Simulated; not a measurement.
# CoTe: the cost of one run

Method: DFT PBE+U (U_eff = 3.3 eV on Co 3d), scalar-relativistic, plane waves, PAW.

The COD entry's cell or inner coordinates are ideal or old and differ from later refinements, so a difference from it is no clean test against experiment.

These runs use a low cutoff (300 eV) and a coarse mesh on purpose, to show what cheap settings give: their numbers aren't properties of the material.

## 1. The structure to begin with

The structure is hexagonal, space group P6_3/mmc (No. 194). Conventional cell: a = 4.195 Å, b = 4.195 Å, c = 5.292 Å, α = 90.00°, β = 90.00°, γ = 120.00°. Co (site symmetry -3m) has 2 Co at 2.65 Å and 6 Te at 2.76 Å as nearest neighbours. Te (site symmetry -6m2) is surrounded by 6 Co at 2.76 Å.

Structure file:

```
CELL_PARAMETERS angstrom
4.19469 0.00000 0.00000
-2.09735 3.63271 0.00000
0.00000 0.00000 5.29230
ATOMIC_POSITIONS crystal
Co 0.00000 0.00000 0.00000
Co 0.00000 0.00000 0.50000
Te 0.33333 0.66667 0.25000
Te 0.66667 0.33333 0.75000
```

This cell comes from an earlier session at PBE+U (U_eff = 3.3 eV on Co 3d): 20.161 Å³/atom at 0.00 GPa, on a 6×6×4 mesh.

Volume factors to run: 0.980, 1.020, 0.960, 1.040.

## 2. At 0.980 of the relaxed volume

The input, input.yaml:

```yaml
crystal:
  lattice:
    - [4.1665401345, 0.0, 0.0]
    - [-2.0832700672, 3.6083296023, 0.0]
    - [0.0, 0.0, 5.2567845749]
  atoms:
    - { symbol: Co, position: [0.0, 0.0, 0.0], spin: 1.86 }
    - { symbol: Co, position: [0.0, 0.0, 0.5], spin: 1.86 }
    - { symbol: Te, position: [0.3333333333, 0.6666666667, 0.25] }
    - { symbol: Te, position: [0.6666666667, 0.3333333333, 0.75] }
basis:
  ecutwfc: 300
  ecutrho_ratio: 4
kpoints:
  mp_grid: { grid: [6, 6, 4] }
hamiltonian:
  xc: pbe
  hubbard:
    sites:
      - { species: Co, l: d, u_eff: 3.3, starting_ns: start.occupation_matrices }
    ns_hold: { iters: 6 }
scf:
  occupations: { method: gaussian, width: 0.05 }
  lower_state_search: "off"
output:
  forces: true
  stress: true
  eigenvalues: true
  populations: true
magnetization:
  spin_polarized: true
relax:
  f_tol: 0.01
  max_steps: 40
  cell: { stress_tol: 0.1, fix: [volume] }
```

start.occupation_matrices holds the open shells' occupation matrices from the neighbouring geometry.

Run with:

```bash
dft run input.yaml --threads 1 --pin off --max-ram 2560MiB --backend cpu --events-out ev --progress --plain --runs-dir out
```

Q: Estimate wall time and peak memory on 1 thread of Arm Neoverse V1, shared host.

About 19 s, with a peak of 0.41 GiB.
